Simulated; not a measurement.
Computed with an electronic-structure code, DFT PBE, scalar-relativistic, plane waves, PAW. Several structures of Ta2PbO3 were relaxed, and the powder pattern of one of them was computed from 10° to 70° in 2θ (λ = 1.5406 Å; lines under 1 % are left out).

Cu Kα1 powder pattern (kinematic, no thermal factors).
2θ (°) (relative intensity): 22.62 (2), 24.56 (100), 33.77 (2), 34.46 (91), 35.50 (45), 37.55 (60), 38.09 (31), 46.20 (1), 47.52 (41), 48.68 (20), 50.35 (16), 52.13 (2), 52.62 (1), 54.54 (27), 54.61 (14), 54.87 (1), 56.28 (1), 59.27 (9), 60.54 (1), 61.03 (20), 65.13 (11), 66.51 (13), 67.09 (12), 69.81 (11)

Question: Which structure gives it?
A.

```
Ta Pb O
1.0
     1.80360    1.04131    7.99777
    -1.80360    1.04131    7.99777
     0.00000   -2.08262    7.99777
Ta Pb O
2 1 3
Direct
  0.37291 0.37291 0.37291
  0.62709 0.62709 0.62709
  0.50000 0.50000 0.50000
  0.27877 0.27877 0.27877
  0.72123 0.72123 0.72123
  0.00000 0.00000 0.00000
```

B.

```
Ta Pb O
1.0
     2.96166    0.00000    0.00000
     0.00000    3.39961    4.59224
     0.00000   -3.39961    4.59224
Ta Pb O
2 1 3
Direct
  0.00000 0.94705 0.94705
  0.50000 0.55253 0.55253
  0.50000 0.22541 0.22541
  0.50000 0.77426 0.77426
  0.00000 0.29438 0.70635
  0.00000 0.70635 0.29438
```

C.

```
Ta Pb O
1.0
     2.60564   -4.67332    0.00000
     2.60564    4.67332    0.00000
    -1.82654    0.00000    7.24388
Ta Pb O
4 2 6
Direct
  0.00000 0.00000 0.50000
  0.35644 0.64357 0.50000
  0.64357 0.35644 0.50000
  0.50000 0.50000 0.00000
  0.83274 0.16726 0.00000
  0.16726 0.83274 0.00000
  0.28423 0.93465 0.35493
  0.06535 0.71577 0.64507
  0.71577 0.06535 0.64507
  0.93465 0.28423 0.35493
  0.59953 0.59953 0.29037
  0.40047 0.40047 0.70963
```

D.

```
Ta Pb O
1.0
     3.45965    0.00000    0.00000
    -1.72983    2.99614    0.00000
     0.00000    0.00000    8.77022
Ta Pb O
2 1 3
Direct
  0.33333 0.66667 0.34863
  0.33333 0.66667 0.65137
  0.00000 0.00000 0.00000
  0.66667 0.33333 0.31806
  0.66667 0.33333 0.68194
  0.00000 0.00000 0.50000
```

Answer: C. Its strongest line, at 2θ = 24.56°, has d = λ/(2 sin θ) = 3.622 Å and is the (0 0 2) reflection of the conventional C2/m cell with a = 5.211 Å, b = 9.347 Å, c = 7.471 Å, β = 104.2°. The others have their strongest lines at 28.8° (A); 26.2° (B); 31.5° (D).

The cells needn't be stable.
